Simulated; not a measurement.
Method: DFT PBE, scalar-relativistic, plane waves, PAW. Settings: cutoff 420 eV, Γ-centred meshes spaced at most about 0.3 Å⁻¹, and about 0.25 Å⁻¹ or finer for metals (2π included), Gaussian smearing. No spin polarisation.

These are static total energies at zero pressure.

Two relaxed structures of Ba2Br:

A.

```
Ba Br
1.0
     4.71356    0.00000    0.00000
     0.00000    4.71356    0.00000
     0.00000    0.00000    6.53777
Ba Br
2 1
Direct
  0.00000 0.00000 0.00000
  0.50000 0.50000 0.50000
  0.50000 0.50000 0.00000
```

B.

```
Ba Br
1.0
     2.23621    1.29107    8.40953
    -2.23621    1.29107    8.40953
     0.00000   -2.58215    8.40953
Ba Br
2 1
Direct
  0.75889 0.75889 0.75889
  0.24111 0.24111 0.24111
  0.00000 0.00000 0.00000
```

Problem. Which form is favoured at zero pressure, and by what margin per atom?

Solution. B is lower, by 12 meV/atom. A has space group P4/mmm (No. 123), 48.4 Å³/atom and no gap on its mesh; B has the anti-cadmium chloride type, space group R-3m (No. 166), 48.6 Å³/atom and no gap. Counting Br atoms around Ba (those within 1.25 times the shortest such distance or 1.15 times the sum of covalent radii; a slash parts the counts of unlike sites), A has Ba 2/4 and B has Ba 3. Both come from invented guesses.

For metals, differences of a few meV/atom aren't resolved. In P4/mmm, R-3m an odd number of electrons in the primitive cell allows no gap without spin; a larger cell or a magnetic state could open one. A magnetic state wasn't ruled out in cells without spin, among them P4/mmm, R-3m. Cells relaxed within their symmetry can be saddle points.
